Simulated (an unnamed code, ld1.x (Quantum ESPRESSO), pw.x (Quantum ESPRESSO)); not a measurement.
**Equation-of-state test of one ultrasoft potential (silicon (Si))**

silicon (Si), ultrasoft, made with ld1.x (Quantum ESPRESSO) 7.5 (PBEsol, scalar-relativistic). Core [Ne], reference 3s2 3p2. Waves: 3s (bound): rcut 2.18, rcutus 2.40 bohr; 3s channel at -0.3 Ry: rcut 2.18, rcutus 2.40 bohr; 3p (bound): rcut 2.60, rcutus 2.86 bohr; 3p channel at 1.5 Ry: rcut 2.60, rcutus 2.86 bohr. Local part: all-electron potential smoothed inside 2.46 bohr (lloc = -2). Core correction: Bessel-smoothed model core, default radius (core density twice the valence density). Augmentation charge: PSQ, radius 1.70 bohr.

Atomic tests: cutoffs needed: 6 Ry and 10 Ry (the cutoffs (Ry, on a coarse ladder) from which the occupation-weighted sum of valence levels, in a spherical-Bessel basis at the reference potential, stays within 10 and 1 mRy of its value at 400 Ry); ghost test: no extra level below or beside the all-electron valence levels (s, p, d, f tested) (spherical-Bessel basis up to 400 Ry, 20 bohr box); largest excitation error: +39 meV (all-electron minus pseudo) for 3s1 3p0, out of 7 test configurations.

Crystal test: fcc Si in pw.x 7.5, no spin, 15³ k-points, Fermi–Dirac smearing 0.01 Ry, cutoffs 40/320 Ry. The reference is all-electron LAPW (unnamed code) with the same functional, mesh and smearing; V0 and B0 come from Birch–Murnaghan fits to the pressures at five volumes. Errors are pseudo minus all-electron; Δ is the rms difference of the E(V) curves that follow from these fits, minima aligned, over ±6 % about the mean V0. Mesh and smearing are coarse, so the numbers serve the comparison and aren't converged zero-temperature values; the lattice is a test structure that the element need not adopt.

All-electron: a0 = 3.832 Å (V0 = 14.07 Å³/atom), B0 = 91.1 GPa.

Question: How far does the potential miss the all-electron equation of state?

Answer: mean pressure error (GPa): +25.59. The pressure does not cross zero within the volumes sampled, so no fit is given. The largest radius (2.86 bohr) exceeds half the bond length (2.56 bohr), so the spheres overlap, which is one possible source of error among others. This is a poor potential for the solid. The atomic tests give no hint of an error of this size, and its cause was not traced.

| V (Å³/atom) | P all-electron (GPa) | P pseudo (GPa) |
| --- | --- | --- |
| 13.301 | 5.73 | 36.12 |
| 13.651 | 2.91 | 30.64 |
| 14.001 | 0.43 | 25.78 |
| 14.351 | -1.75 | 21.46 |
| 14.701 | -3.67 | 17.61 |

Question: At the middle volume, how do free energy and pressure move when the wave cutoff is lowered (ecutrho held at 320 Ry)?

Answer:

```json
{"cutoff (Ry)": "18", "shift of F (meV/atom)": "+0.7", "shift of P (GPa)": "-0.02"}
{"cutoff (Ry)": "24", "shift of F (meV/atom)": "+0.3", "shift of P (GPa)": "-0.00"}
{"cutoff (Ry)": "32", "shift of F (meV/atom)": "+0.1", "shift of P (GPa)": "-0.00"}
```

Input at the middle volume:

```
&control
  calculation='scf', prefix='x', pseudo_dir='./', outdir='./tmp', tstress=.true., disk_io='none'
/
&system
  ibrav=0, nat=1, ntyp=1, ecutwfc=40, ecutrho=320, nbnd=9,
  occupations='smearing', smearing='fd', degauss=0.01
/
&electrons
  conv_thr=1e-09, mixing_beta=0.4, electron_maxstep=70
/
ATOMIC_SPECIES
Si 1.0 Si.UPF
CELL_PARAMETERS angstrom
  0.00000000 1.91297673 1.91297673
  1.91297673 0.00000000 1.91297673
  1.91297673 1.91297673 0.00000000
ATOMIC_POSITIONS crystal
Si 0.0000 0.0000 0.0000
K_POINTS automatic
15 15 15 0 0 0
```

```bash
pw.x < Si.scf.in > Si.scf.out
```

Lines of the output:

```
Message from routine setup:
     using ibrav=0 with symmetry is DISCOURAGED, use correct ibrav instead
     lattice parameter (alat)  =       5.1124  a.u.
     unit-cell volume          =      94.4834 (a.u.)^3
     number of electrons       =         4.00
     number of Kohn-Sham states=            9
     kinetic-energy cutoff     =      40.0000  Ry
     charge density cutoff     =     320.0000  Ry
     scf convergence threshold =      1.0E-09
     Exchange-correlation= PBESOL
     number of k points=   120  Fermi-Dirac smearing, width (Ry)=  0.0100
     iteration #  1     ecut=    40.00 Ry     beta= 0.40
     total energy              =     -14.61160554 Ry
     estimated scf accuracy    <       0.00301082 Ry
     iteration #  2     ecut=    40.00 Ry     beta= 0.40
     total energy              =     -14.61118801 Ry
     estimated scf accuracy    <       0.00090743 Ry
     iteration #  3     ecut=    40.00 Ry     beta= 0.40
     total energy              =     -14.61124675 Ry
     estimated scf accuracy    <       0.00000296 Ry
     iteration #  4     ecut=    40.00 Ry     beta= 0.40
     total energy              =     -14.61124721 Ry
     estimated scf accuracy    <       0.00000029 Ry
     iteration #  5     ecut=    40.00 Ry     beta= 0.40
     total energy              =     -14.61124724 Ry
     estimated scf accuracy    <          5.6E-09 Ry
     iteration #  6     ecut=    40.00 Ry     beta= 0.40
     the Fermi energy is    11.6128 ev
!    total energy              =     -14.61124724 Ry
     estimated scf accuracy    <          1.5E-11 Ry
     smearing contrib. (-TS)   =      -0.00189910 Ry
     The total energy is F=E-TS. E is the sum of the following terms:
     one-electron contribution =       4.96995891 Ry
     hartree contribution      =       0.02858502 Ry
     xc contribution           =      -9.46159186 Ry
     ewald contribution        =     -10.14630021 Ry
     convergence has been achieved in   6 iterations
          total   stress  (Ry/bohr**3)                   (kbar)     P=      257.81
     Message from routine punch:
     Nothing written, as per user request (disk_io='none')
```

The run at the middle volume (120 k-points, 6 iterations) took about 4.1 s on one core of a shared host (AMD EPYC 9R45 96-Core Processor, 96 threads, 376 GiB, load 76).
